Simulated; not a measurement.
**Co5W (P4/mmm) at 2 levels of theory**

One geometry, relaxed with PBE; plane waves with PAW potentials, scalar-relativistic. Collinear spin, ending at 7.4 μB a primitive cell. Gaps are the least over mesh and band path; pressure is positive in compression.

```
Co W
1.0
     2.61150    0.00000    0.00000
     0.00000    2.61150    0.00000
     0.00000    0.00000   10.35281
Co W
5 1
Cartesian
  1.3057 1.3057 1.9229
  0.0000 0.0000 3.5285
  1.3057 1.3057 5.1764
  0.0000 0.0000 6.8243
  1.3057 1.3057 8.4300
  0.0000 0.0000 0.0000
```

| level | cutoff (eV) | k mesh | gap (eV) | pressure (GPa) | largest moment (μB) |
| --- | --- | --- | --- | --- | --- |
| PBE | 420 | 14×14×4 | 0 | 0.0 | 1.76 |

Question: What comes out on the same cell with r2SCAN?

Answer:
```json
{"level": "r2SCAN", "cutoff (eV)": "500", "k mesh": "14×14×4", "gap (eV)": "0", "pressure (GPa)": "-1.5", "largest moment (μB)": "2.02"}
```

The state reached may not be the lowest one. Spin-orbit coupling matters for the bands of heavy elements and is left out.

The structure comes from a generated guess; another structure or a mixture of phases may lie lower.

Time and hardware: 3 of the runs behind this (inputs of 6 atoms) needed 4.6 to 19 min of wall time each, on one thread of AMD EPYC (Zen 3). Among them: r2SCAN single point, 12 min; PBE cell relaxation, 19 min. Each time covers all that its run computed. The hosts were shared, so the times are rough. The program was a development build.
